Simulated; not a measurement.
## Al(111) / 3 layers Tc(0001) / Al(111): resistance against film thickness

Wanted: interface resistance and thickness dependence for Al(111) / 3 layers Tc(0001) / Al(111).

Main program and level: unnamed code; plane-wave DFT, PBE, PAW files; ballistic transport by layer matching (Landauer), zero bias; PAW set dft+soft_1, in the first sound run; inputs show where later runs differ.

## Step 1: The structure

The cell holds 11 atoms: 8 Al and 3 Tc. Cell: a = 2.862 Å, b = 2.862 Å, c = 24.742 Å, α = 90.0°, β = 90.0°, γ = 120.0°. It derives from Al and Tc. Regions: lead, 8 atoms (8 Al); films, 3 atoms (3 Tc). The structure is stacked along c, and the current runs across the ab planes.

## Step 2: With 3 layers

The film is laid into the lead at the lead's in-plane lattice, and the cell closes on the lead's own image. The mesh across the current, 30×30, is finer than the density's, because channels open and close sharply across the zone. Energies from -1 to 1 eV in steps of 0.036 eV cover the slope of the Fermi function at 300 K, so the program can form a conductance.

input.yaml

```yaml
crystal:
  lattice:
    - [2.862347037, 0.0, 0.0]
    - [-1.4311735185, 2.4788652485, 0.0]
    - [0.0, 0.0, 24.7418662259]
  atoms:
    - { symbol: Al, position: [0.0, 0.0, 0.0472295935] }
    - { symbol: Al, position: [0.3333333333, 0.6666666667, 0.1416887805] }
    - { symbol: Al, position: [0.6666666667, 0.3333333333, 0.2361479676] }
    - { symbol: Al, position: [0.0, 0.0, 0.3306071546] }
    - { symbol: Tc, position: [0.3333333333, 0.6666666667, 0.4185578321] }
    - { symbol: Tc, position: [0.6666666667, 0.3333333333, 0.5] }
    - { symbol: Tc, position: [0.3333333333, 0.6666666667, 0.5814421679] }
    - { symbol: Al, position: [0.6666666667, 0.3333333333, 0.6693928454] }
    - { symbol: Al, position: [0.0, 0.0, 0.7638520324] }
    - { symbol: Al, position: [0.3333333333, 0.6666666667, 0.8583112195] }
    - { symbol: Al, position: [0.6666666667, 0.3333333333, 0.9527704065] }
kpoints:
  mp_grid: { grid: [15, 15, 1] }
hamiltonian:
  xc: pbe
  pseudopotentials: { kind: paw, paw: { Al: "soft_1/Al.paw" } }
scf:
  occupations: { method: fermi_dirac, width: 0.1 }
output:
  transmission: { leads: [[0, 1]], kmesh: [30, 30], e_range: [-1.0, 1.0], de: 0.036 }
  write_potential: true
  write_density: true
  volumetric_format: npy
  elf: true
```

Run with:

```
$ dft run input.yaml --threads 4 --pin off --max-ram 8192MiB --backend cpu --events-out ev --progress --plain --runs-dir out
```

Numbers of over 12 decimals in the logs are rounded to 6 here.

The log of the run:

```text
Engine: dft, x86_64-unknown-linux-gnu
Pseudopotentials: kind: paw
Pseudopotential: Al, paw, valence charge 3, recommended cutoff 420 eV (normal), soft_1/Al.paw
Pseudopotential: Tc, paw, valence charge 15, recommended cutoff 500 eV (normal), Tc.paw
Functional definition: PBE
  parameter kappa = 0.804
  parameter beta = 0.066725
  exchange = pbe_x(kappa = kappa, mu = beta*pi^2/3)
  correlation = pbe_c(beta = beta)
Crystal: 11 atoms, lattice volume = 175.553 Å³
Basis set: ecut = 500 eV, 4399 PW (Γ)
Bands: 46, of which v1, the nominal top of the filled ones, is band 35 counted from 1 (34 counted from 0)
Symmetry: 6 space group operations
Space group: P3m1 (ITA 156), of the structure as read, at distance tolerance 5.6e-5 Å
k-points: 27 of 225 (time reversal used)
Non-local potential: Al, projectors of the file, l = 0: 2, l = 1: 2, l = 2: 1
Non-local potential: Tc, projectors of the file, l = 0: 3, l = 1: 3, l = 2: 2, l = 3: 2
PAW form: soft (Blöchl's): semilocal exchange-correlation on the pseudo side does not see the compensation charge
PAW one-centre angular grid: Al, 110 points (default); XC on 64 Gauss nodes
PAW one-centre angular grid: Tc, 590 points (default); XC on 64 Gauss nodes
Initial density: superposition of atomic densities (chi_scale 0.1, normalization cell, long waves of neutral atoms (reshape's long-wave potential 7.03 eV rms, cloud 2.68 Å wide))
Initial wavefunctions: pseudopotential atomic-orbital guess
Functional: x = pbe(κ = 0.804, μ = 0.219515), c = pbe(β = 0.066725)
SCF iter   1: F=—  HF=-20497.507657 eV  |F-HF|=—  |Δ(HF+E_count)|=         —  Δρ=3.83e-2  dr2=1.64e2  ethr=3.10e-3  ⟨swp⟩=7.5  Hψ=5096  notcnv=0  defer=1
preconditioner: auto → Kerker (q_TF=auto, 2.335 Å⁻¹)  [metal: Δε(μ)=0.057 eV  Ē_g=5.937 eV  σ=0.100 eV  W_gap=0.14  n_scr=18 (ndim 8)  ℏωp=18.8 eV  f_vac=0.000  D(μ)=5.01/eV (n_scr^D=16)]
SCF iter   2: F=—  HF=-20495.873473 eV  |F-HF|=—  |Δ(HF+E_count)|=    1.63e0  Δρ=2.49e-2  dr2=6.97e1  ethr=3.10e-3  ⟨swp⟩=2.3  Hψ=1638  notcnv=0  defer=8
SCF iter   3: F=—  HF=-20494.774692 eV  |F-HF|=—  |Δ(HF+E_count)|=    1.10e0  Δρ=8.49e-3  dr2=4.48e0  ethr=3.10e-3  ⟨swp⟩=3.7  Hψ=2705  notcnv=0  defer=8
SCF iter   4: F=—  HF=-20494.722444 eV  |F-HF|=—  |Δ(HF+E_count)|=   5.22e-2  Δρ=2.42e-3  dr2=3.15e-1  ethr=3.10e-3  ⟨swp⟩=1.1  Hψ=1454  notcnv=0  defer=10
SCF iter   5: F=—  HF=-20494.718349 eV  |F-HF|=—  |Δ(HF+E_count)|=   4.10e-3  Δρ=9.34e-4  dr2=8.72e-2  ethr=4.57e-4  ⟨swp⟩=1.0  Hψ=1238  notcnv=0  defer=10
SCF iter   6: F=—  HF=-20494.717297 eV  |F-HF|=—  |Δ(HF+E_count)|=   1.05e-3  Δρ=3.54e-4  dr2=1.25e-2  ethr=1.26e-4  ⟨swp⟩=1.0  Hψ=1230  notcnv=0  defer=10
SCF iter   7: F=—  HF=-20494.717158 eV  |F-HF|=—  |Δ(HF+E_count)|=   1.40e-4  Δρ=3.82e-5  dr2=1.29e-4  ethr=1.81e-5  ⟨swp⟩=1.0  Hψ=1230  notcnv=0  defer=10
SCF iter   8: F=—  HF=-20494.717160 eV  |F-HF|=—  |Δ(HF+E_count)|=   2.26e-6  Δρ=8.33e-6  dr2=2.48e-6  ethr=1.87e-7  ⟨swp⟩=1.0  Hψ=1230  notcnv=0  defer=10
SCF iter   9: F=—  HF=-20494.717142 eV  |F-HF|=—  |Δ(HF+E_count)|=   1.83e-5  Δρ=1.38e-6  dr2=1.33e-8  ethr=1.45e-10  ⟨swp⟩=7.3  Hψ=4111  notcnv=0
SCF iter  10: F=-20494.717142 eV  HF=-20494.717142 eV  |F-HF|=4.15e-10  |Δ(HF+E_count)|=  6.11e-10  Δρ=2.56e-7  dr2=4.46e-10  ethr=1.93e-11  ⟨swp⟩=1.0  Hψ=2768  notcnv=0
SCF 1 converged in 10 iterations: F = -20494.717142 eV  dr2 = 4.46e-10
  greatest PAW one-centre occupation: 0.990 electrons in one spin orbital (limit 2), on the Tc atom at site 5 (counted from 0), in its partial waves of l = 0
transmission: 364 of 3640 steps passed
transmission: 732 of 3640 steps passed
[...]
transmission: 3640 of 3640 steps passed
SCF converged after 10 iterations
Free energy (F): -20494.717142 eV
Harris-Foulkes:  -20494.717142 eV  (|F-HF|=4.15e-10)
Internal energy: -20494.503627 eV  (E = F + TS)
E sigma→0 (E₀):  -20494.610384 eV
Entropy (-TS):   -0.213515 eV (-19.410 meV/atom)
Fermi energy:    11.370405 eV
--- Per-component energies (eV) ---
  E_band       = -470.053269
  E_kinetic    = 2051.477306
  E_local      = -46144.423108  (includes V_loc(G=0)·N_el)
  E_nonlocal   = 937.672765
  E_hartree    = 22096.031375
  E_xc         = -1019.866903
  E_vxc        = -1118.071059  (∫ρ·V_xc dr)
  E_paw        = -13590.054945  (= ΣΔE_a)
  E_vpaw       = -388.768736  (= ΣTr[D̂ρ^β])
  E_aug_tail   = -0.000070  (compensation charges beyond the density's cutoff)
  E_ewald      = 15174.659953
  E_smearing   = -0.213515  (= −TS)
  E_closure    = -0.000000  (closes the sum)
  Σ components = -20494.717142   (vs F -20494.717142, Δ=0.00e0)
--- Band table (eV; the first three rows and the last of 27) ---
  k-point 0: bands = [... 31 lower, 10.6455, 10.9027, 11.4129, 11.4129, 11.5839, 12.9628, 12.9628, 13.1641, ... 7 higher]
  k-point 1: bands = [... 31 lower, 10.7595, 10.9336, 11.2419, 11.3694, 11.5015, 12.8172, 12.9388, 13.0239, ... 7 higher]
  k-point 2: bands = [... 31 lower, 10.7309, 10.8760, 11.0667, 11.3153, 11.3452, 12.8320, 12.8840, 13.2078, ... 7 higher]
  k-point 26: bands = [... 31 lower, 9.8038, 9.8610, 9.8796, 10.2665, 10.5147, 10.5523, 10.5556, 11.7108, ... 7 higher]
--- Transmission ---
  basis      : 73 plane waves across, 40 finite elements along
  points     : 91, standing for a mesh of 30 x 30
  filling    : by the input's occupations and mesh, since the crystals that have channels conduct as metals do. If one of these is a semiconductor, that mesh has misplaced its level
  energies   : 56 from -1.000000 to 0.980000 eV about the Fermi level, 0.036000 eV apart; the leads are filled to 0.000000 eV, and channels, transmission and decay are at 0.008000 eV
  crystal 0  : Al1, at the sites [0, 1], period 2.3371 Å, over 18.70 Å; its Hamiltonian steps by up to 14.0 meV
    offset         : up to 0.0000 Å between an atom of the period and one for which it stands
    filled         : 0.2 meV over the level at which it is neutral
    channels       : 1.354444e0 a spin
    conductance    : 1.4725e15 S/m² at 300 K; may be off by some 0.0 % by where its bands' edges are placed, 3.7 % from the k-mesh, 0.0 % from the distance to neutral
    slowest decay  : 0.0230 /Å at (0.3333, 0.3000)
  junction   : crystal 0 to crystal 0, 0.70 to 23.10 Å
    transmission   : 3.332750e-1 a spin
    conductance    : 3.6413e14 S/m² at 300 K (3.5290e14 on every other point, 3.6504e14 on every other energy)
    error estimate : 0.3 % from the energy spacing and 0.0 % from band edges of the leads and from resonances (wavevectors taken as independent; lower de), 7.8 % from the k-mesh, 13.4 % from the steps of its leads' Hamiltonians or their offsets (lay more layers), 0.0 % from the distance to neutral
    resistance     : 2.0672e-3 Ω µm² beyond half of each lead's own
```

It took 50 s on 4 threads of AMD EPYC 9B45 (Zen 5), shared host; peak memory 0.69 GiB; 3.1 min of CPU time.

This step gave:

```yaml
free_energy: -20494.7171 eV
energy_at_zero_smearing: -20494.6104 eV
fermi_energy: 11.37 eV
cell_area: 7.095 Å²
step_of_the_lead_s_potential: 14 meV
ballistic_conductance_of_the_lead: 1.47e15 S/m²
estimated_errors_of_the_lead_s_conductance: 0, 3.7, 0 % (band edges, k-mesh, distance from neutral)
lead_conductance_per_cell: 1.348 G₀
conductance_of_the_junction: 3.64e14 S/m²
junction_conductance_per_cell: 0.3335 G₀
estimated_errors_of_the_junction_s_conductance: 0.3, 0, 7.8, 13.4, 0 % (energy step, band edges, k-mesh, leads' steps, distance from neutral)
area_resistance_that_the_stack_adds_contact_term_taken_off_spin_by_spin: 2.067 fΩ m²
```

Per spin. Table of transmission, zone mean by energy, zero at the Fermi level:

```csv
energy (eV),"transmission, zone mean"
-1.000,0.212
-0.928,0.242
-0.856,0.242
-0.784,0.237
-0.712,0.271
-0.676,0.279
-0.604,0.287
-0.532,0.357
-0.460,0.366
-0.388,0.377
-0.316,0.368
-0.244,0.354
-0.172,0.332
-0.100,0.309
-0.028,0.318
0.008,0.333
0.080,0.372
0.152,0.417
0.224,0.426
0.260,0.431
0.296,0.405
0.368,0.357
0.440,0.330
0.512,0.316
0.584,0.290
0.656,0.269
0.692,0.273
0.764,0.251
0.836,0.244
0.908,0.236
0.980,0.232
```

Per spin. Table of open channels, zone mean, lead by energy, zero at the Fermi level:

energy (eV), open channels, zone mean, lead and a bar from the least value:
```
   -1.000       1.23 
   -0.928       1.23 
   -0.856       1.27 ####
   -0.784       1.27 ###
   -0.712       1.25 ##
   -0.676       1.28 ####
   -0.604       1.28 ####
   -0.532       1.27 ###
   -0.460       1.27 ###
   -0.388       1.25 ##
   -0.316       1.28 ####
   -0.244       1.30 ######
   -0.172       1.26 ###
   -0.100       1.30 ######
   -0.028       1.34 ##########
    0.008       1.35 ###########
    0.080       1.37 #############
    0.152       1.39 ###############
    0.224       1.44 ###################
    0.296       1.44 ###################
    0.368       1.47 ######################
    0.440       1.45 #####################
    0.512       1.47 ######################
    0.584       1.49 ########################
    0.656       1.51 ##########################
    0.692       1.50 #########################
    0.764       1.49 ########################
    0.836       1.51 ##########################
    0.908       1.52 ###########################
    0.980       1.55 ##############################
```

Transmission over k1 and k2. At 0.0080 eV from the Fermi level.

Ten even steps from '0' (0.00) to '9' (1.23), each cell a mean:
```
796167600046717785485331334755
533655400003545462474100001366
355662100000012653635200000026
667411100000000113666520000014
232100110000000200123311000012
100000013100000310000000310013
630000000331001600000000653234
364000000046102710000000563767
557300000002411410000000376455
635510000011113400110000035266
992751122466427352465431116639
777362000001110550112000001555
545256200000001402310000000363
376737500000002710262000000157
653345600000000610014100000004
241112400000001400000220000000
111000111111000210000011000011
641000002566521100000000111366
351000000254745410000000014556
575200000157515654410000346742
646632212357458562763000675249
975535501563558984536400663368
```
Columns: k1 (b1) from -0.5 to 0.467; rows upwards: k2 (b2) from -0.5 to 0.467.

Open channels over k1 and k2. At 0.0080 eV from the Fermi level.

Ten even steps from '_' (0.00) to '@' (2.00), each cell a mean:
```
@@@@%%**@@@@@@++++++%%@@@@**@@%%@@@@@@@@@@@@@@**@@@@@@@@@@@@
@@####@@@@@@##==++++++####@@@@##@@##@@@@@@@@@@##==##@@@@@@@@
++%%@@@@@@@@==============++@@@@@@%%@@**@@@@@@==____++@@@@@@
**@@@@%%%%======================%%%%%%@@**@@@@**______--@@@@
******++++============================************------@@**
++++++++========================================@@@@@@@@@@@@
##**============================================@@##@@@@@@@@
==@@%%==========================================@@%%**@@@@@@
@@%%@@**========================================++@@@@%%@@@@
@@##@@@@##========================================@@@@##@@@@
@@@@**@@@@++======================================**@@@@**@@
@@@@@@%%@@@@++==++++++++++++++++++++++==========++++%%@@@@%%
@@@@@@##@@@@==========================================##@@##
++@@@@@@**@@%%==++++====++==++==========================@@@@
**@@@@@@@@**@@============================================%%
**@@@@@@@@@@@@==============================================
++**@@======%%++++++++++================================++++
##@@@@..______##@@@@##@@******======================****@@@@
==@@@@%%--____==@@@@%%**@@@@@@%%%%================%%@@@@@@@@
@@@@@@@@@@++..++@@@@@@@@@@**@@%%@@@@++++========++@@@@@@%%**
@@@@@@@@@@@@@@##@@@@@@@@@@@@@@##@@##@@@@##======@@@@@@####@@
@@@@@@@@****@@==**@@****@@@@@@@@@@%%@@****%%====@@****%%@@@@
```
Columns: k1 (b1) from -0.5 to 0.467; rows upwards: k2 (b2) from -0.5 to 0.467.

Electrostatic potential energy in the ca plane at fractional y = 0.333, with atoms of Al and Tc within 0.2 Å of it. With pseudopotentials it is smooth inside the atoms' cores, unlike the true potential.

Values in eV, 5 rows by 16 columns, each cell a mean:
```
 10  12   9   9  -1   2  10  10  12   8  -7 -37   7   8   6  -1
 12  13  12   7   8   3  12  13  14  12 -23 -55   3  13   4  11
 10  12   9   9  -1   2  10  10  12   8  -7 -37   7   8   6  -1
  3   8   0  10   8  10   5   3   6  -3   9   6   7  -3  10   7
  3   8   0  10   8  10   5   3   6  -3   9   6   7  -3  10   7
```
Columns run along c (16.0 Å, from fractional 0.05 to 0.70 of the cell; values clipped at the 3rd and 97th percentile), rows up along a (2.9 Å). Atoms in or near the plane, at fractional coordinates: Al at (0.24, 0.67), Tc at (0.50, 0.67), Al at (0.67, 0.67).

Valence density in the ca plane at fractional y = 0.333, with atoms of Al and Tc within 0.2 Å of it. It is the smooth field of the valence electrons, not physical close to the nuclei.

Values in e/Å³, 5 rows by 16 columns, each cell a mean:
```
0.2 0.2 0.2 0.2 0.2 0.2 0.2 0.2 0.2 0.4 1.3 3.6 0.5 0.4 0.3 0.1
0.2 0.1 0.2 0.2 0.1 0.2 0.2 0.2 0.2 0.3 2.7 6.4 0.7 0.3 0.2 0.1
0.2 0.2 0.2 0.2 0.2 0.2 0.2 0.2 0.2 0.4 1.3 3.6 0.5 0.4 0.3 0.1
0.2 0.2 0.2 0.2 0.2 0.2 0.2 0.2 0.5 0.9 0.4 0.5 0.5 0.9 0.3 0.2
0.2 0.2 0.2 0.2 0.2 0.2 0.2 0.2 0.5 0.9 0.4 0.5 0.5 0.9 0.3 0.2
```
Columns run along c (16.0 Å, from fractional 0.05 to 0.70 of the cell), rows up along a (2.9 Å). Atoms in or near the plane, at fractional coordinates: Al at (0.24, 0.67), Tc at (0.50, 0.67), Al at (0.67, 0.67).

ELF in the ca plane at fractional y = 0.333, with atoms of Al and Tc within 0.2 Å of it. It is the smooth field of the valence electrons, not physical close to the nuclei.

Values, 5 rows by 16 columns, each cell a mean:
```
0.51 0.39 0.60 0.58 0.29 0.51 0.55 0.46 0.29 0.28 0.40 0.62 0.30 0.27 0.49 0.22
0.42 0.28 0.55 0.59 0.25 0.41 0.53 0.35 0.34 0.37 0.49 0.51 0.35 0.40 0.52 0.17
0.51 0.39 0.60 0.58 0.29 0.51 0.55 0.46 0.29 0.28 0.40 0.62 0.30 0.27 0.49 0.22
0.58 0.58 0.55 0.50 0.58 0.53 0.51 0.56 0.30 0.33 0.29 0.28 0.28 0.34 0.35 0.56
0.58 0.58 0.55 0.50 0.58 0.53 0.51 0.56 0.30 0.33 0.29 0.28 0.28 0.34 0.35 0.56
```
Columns run along c (16.0 Å, from fractional 0.05 to 0.70 of the cell), rows up along a (2.9 Å). Atoms in or near the plane, at fractional coordinates: Al at (0.24, 0.67), Tc at (0.50, 0.67), Al at (0.67, 0.67).

The lead's potential steps by 14 meV from period to period, small in itself. The program estimates the junction's conductance to 7.8 % from the k-mesh, 0 % from the leads' distance from neutral and 13 % from their steps.

By hand: 1/G − 1/G_lead = 1/0.3641 − 1/1.472 = 2.07 fΩ m² with G in 10¹⁵ S/m².

## Step 3: With 5 layers, film layers 5

The stack now holds 5 film layers; the k-mesh follows the cell, and the energies span -0.27 to 0.27 eV.

System of this step: Al(111) / 5 layers Tc(0001) / Al(111). The cell holds 13 atoms: 8 Al and 5 Tc. Cell: a = 2.862 Å, b = 2.862 Å, c = 28.772 Å, α = 90.0°, β = 90.0°, γ = 120.0°. It derives from Al and Tc. Regions: lead, 8 atoms (8 Al); films, 5 atoms (5 Tc). The structure is stacked along c, and the current runs across the ab planes.

input.yaml

```yaml
crystal:
  lattice:
    - [2.862347037, 0.0, 0.0]
    - [-1.4311735185, 2.4788652485, 0.0]
    - [0.0, 0.0, 28.7719286743]
  atoms:
    - { symbol: Al, position: [0.0, 0.0, 0.0406141798] }
    - { symbol: Al, position: [0.3333333333, 0.6666666667, 0.1218425394] }
    - { symbol: Al, position: [0.6666666667, 0.3333333333, 0.203070899] }
    - { symbol: Al, position: [0.0, 0.0, 0.2842992587] }
    - { symbol: Tc, position: [0.3333333333, 0.6666666667, 0.3599307508] }
    - { symbol: Tc, position: [0.6666666667, 0.3333333333, 0.4299653754] }
    - { symbol: Tc, position: [0.3333333333, 0.6666666667, 0.5] }
    - { symbol: Tc, position: [0.6666666667, 0.3333333333, 0.5700346246] }
    - { symbol: Tc, position: [0.3333333333, 0.6666666667, 0.6400692492] }
    - { symbol: Al, position: [0.6666666667, 0.3333333333, 0.7157007413] }
    - { symbol: Al, position: [0.0, 0.0, 0.796929101] }
    - { symbol: Al, position: [0.3333333333, 0.6666666667, 0.8781574606] }
    - { symbol: Al, position: [0.6666666667, 0.3333333333, 0.9593858202] }
kpoints:
  mp_grid: { grid: [15, 15, 1] }
hamiltonian:
  xc: pbe
  pseudopotentials: { kind: paw, paw: { Al: "soft_1/Al.paw" } }
scf:
  occupations: { method: fermi_dirac, width: 0.1 }
output:
  transmission:
    leads: [[0, 1]]
    kmesh: [30, 30]
    e_range: [-0.27, 0.27]
    de: 0.036
  write_potential: true
  write_density: true
  volumetric_format: npy
```

The log of the run:

```text
[...]
Crystal: 13 atoms, lattice volume = 204.148 Å³
Basis set: ecut = 500 eV, 5145 PW (Γ)
Bands: 63, of which v1, the nominal top of the filled ones, is band 50 counted from 1 (49 counted from 0)
Symmetry: 6 space group operations
[...]
k-points: 27 of 225 (time reversal used)
[...]
--- Transmission ---
  basis      : 73 plane waves across, 48 finite elements along
  points     : 91, standing for a mesh of 30 x 30
[...]
filled         : 13.7 meV over the level at which it is neutral
    channels       : 1.354444e0 a spin
[...]
slowest decay  : 0.0634 /Å at (0.3000, 0.3000)
  junction   : crystal 0 to crystal 0, 0.70 to 27.13 Å
    transmission   : 3.621058e-1 a spin
[...]
resistance     : 1.9379e-3 Ω µm² beyond half of each lead's own
[key lines of the parts left out:]
SCF converged after 9 iterations
Free energy (F): -31290.622209 eV
Fermi energy:    12.955805 eV
```

Run time: 29 s. Hardware: 4 threads; peak memory 0.91 GiB; 1.7 min of CPU time.

This step gave:

```
free energy                                                                : -31290.6222 eV
energy at zero smearing                                                    : -31290.4877 eV
Fermi energy                                                               : 12.96 eV
step of the lead's potential                                               : 14.1 meV
ballistic conductance of the lead                                          : 1.48e15 S/m²
estimated errors of the lead's conductance                                 : 0, 3.7, 0.3 % (band edges, k-mesh, distance from neutral)
lead conductance per cell                                                  : 1.351 G₀
conductance of the junction                                                : 3.82e14 S/m²
junction conductance per cell                                              : 0.3501 G₀
estimated errors of the junction's conductance                             : 0.1, 0.4, 8.3, 19.8, 0.3 % (energy step, band edges, k-mesh, leads' steps, distance from neutral)
area resistance that the stack adds (contact term taken off, spin by spin) : 1.938 fΩ m²
```

Per spin. The transmission, zone mean by energy, zero at the Fermi level:

```csv
energy (eV),"transmission, zone mean"
-0.270,0.344
-0.234,0.338
-0.198,0.338
-0.162,0.327
-0.126,0.341
-0.090,0.345
-0.054,0.353
-0.018,0.345
0.018,0.362
0.054,0.359
0.090,0.357
0.126,0.378
0.162,0.353
0.198,0.344
0.234,0.318
0.270,0.312
```

The conductance of the junction is 3.8e14 S/m², 5.0 % over the 3.6e14 S/m² of the last finished run, within the error estimates, leads' steps apart, of 7.8 and 8.3 %. The estimate from the leads' steps, 20 %, is larger still.

(Part 1 of 2 ends here.)

[Logs are printed without paths, hosts, clocks, repeated set-up lines and the standing remarks that a program may print on its own settings, such as how far it seeks lower states.]

[Hosts, paths, dates, database ids (printed as entryN), source tags and the programs' standing remarks are cut or masked in the printed files.]
